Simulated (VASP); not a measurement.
Set up this calculation in VASP 6.6.1, as the native input.

* Task: single point
* Functional: PBEsol
* Potentials or basis: VASP PAW PBE potentials, release 64 (Pb_d, Se)
* Cutoff: 520 eV
* k mesh: 8 × 8 × 1
* Occupations: gaussian, width 0.05 eV
* Spin: no spin polarisation
* Dipole correction: yes
* Further INCAR settings: ALGO = Normal; EDIFF = 1e-06; NBANDS = 50

The structure of PbSe lies in POSCAR:

```
PbSe
1.0
    4.3155822494      0.0000000000      0.0000000000
    0.0000000000      4.3155822494      0.0000000000
    0.0000000000      0.0000000000     24.1547324201
Pb Se
4 4
Direct
    0.0000000000      0.0000000000      0.3158742332
    0.5000000000      0.5000000000      0.4318164070
    0.0000000000      0.0000000000      0.5681839967
    0.5000000000      0.5000000000      0.6841268613
    0.5000000000      0.5000000000      0.3125752275
    0.0000000000      0.0000000000      0.4339358718
    0.5000000000      0.5000000000      0.5660643922
    0.0000000000      0.0000000000      0.6874230104
```

The cell isn't the ideal one: (1 0 0) slab, atoms relaxed.

One way to write it, as run:

INCAR

```
SYSTEM = PbSe
ALGO     = Normal         ! electronic algorithm
DIPOL    = 0.5 0.5 0.500
EDIFF    = 1E-6           ! SCF threshold, eV
ENCUT    = 520            ! plane-wave cutoff, eV
GGA      = PS             ! functional
IDIPOL   = 3            
ISIF     = 2              ! what is computed and relaxed
ISMEAR   = 0              ! smearing method
LASPH    = .True.         ! aspherical terms in the spheres
LCHARG   = .True.         ! write CHGCAR
LDIPOL   = .True.       
LELF     = .True.         ! ELF
LREAL    = .False.        ! projectors in reciprocal space
LVACPOTAV= .True.       
LVHAR    = .True.       
LWAVE    = .False.        ! write WAVECAR
NBANDS   = 50             ! bands
NELM     = 80             ! most SCF steps
PREC     = Accurate       ! precision mode
SIGMA    = 0.05           ! smearing width, eV
```

KPOINTS

```
k-points
0
Gamma
  8 8 1
  0 0 0
```

Potentials or basis: VASP PAW PBE potentials, release 64 (Pb_d, Se).

Launch:

```console
$ cat potpaw_PBE.64/Pb_d/POTCAR potpaw_PBE.64/Se/POTCAR > POTCAR
$ mpirun -np 1 vasp_std > vasp.out
```

Results of the run:

```json
{"Largest force": "0.010 eV/Å", "Band gap on the k mesh": "1.10 eV, direct", "Ionisation potential of the upper face": "4.61 eV"}
```

Caveat: the PAW data sets were made with another functional, which shifts forces and pressure a little; spin-orbit coupling is left out, which as a rule narrows the gap of such compounds by several tenths of an eV.

Wall time 9.6 min on 1 thread of AMD EPYC 7R13 Processor (Zen 3), on a shared host, peak memory 0.57 GiB.
